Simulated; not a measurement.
Below is a relaxed structure of LiP. The cell was found from a structure generator's guess, not taken from experiment.

The calculation used DFT PBE, scalar-relativistic, plane waves, PAW. Cutoff 420 eV, Γ-centred mesh, Gaussian smearing, no spin polarisation.

```
Li P
1.0
     1.60300    0.92549    7.90064
    -1.60300    0.92549    7.90064
     0.00000   -1.85098    7.90064
Li P
2 2
Direct
  0.88876 0.88876 0.88876
  0.11124 0.11124 0.11124
  0.36161 0.36161 0.36161
  0.63839 0.63839 0.63839
```

The zero of energy is the elements' standard structures at the same level; no fitted shifts are applied. The references include black phosphorus.

Task: Find its symmetry and describe it.

Result: R-3m (No. 166). Conventional cell: a = 3.206 Å, c = 23.702 Å. Around Li lie 3 P at 2.70 Å; P has 3 P at 2.29 Å and 3 Li at 2.70 Å.

Task: What is its formation energy per atom?

Result: −0.16 eV/atom. Whether it is stable depends on the other phases of the system, which aren't compared here.

Task: Is it a metal?

Result: Yes, bands cross the Fermi level on the 18×18×18 mesh.

The last run used an 18×18×18 mesh for its 4-atom cell and Gaussian smearing of 0.10 eV. The reference form of P is held partly by dispersion forces, which this level lacks. Symmetry constrained the relaxation, so the result can be a saddle point.

Wall-clock times with 4 atoms in the input, where recorded: PBE single point, 3.5 s; PBE cell relaxation (2 runs), 71 s to 3.3 min each. They ran on one thread of Arm Neoverse V1. The times give a sense of scale, and aren't a controlled comparison. The hosts were shared, so the times are rough. The program was a development build.
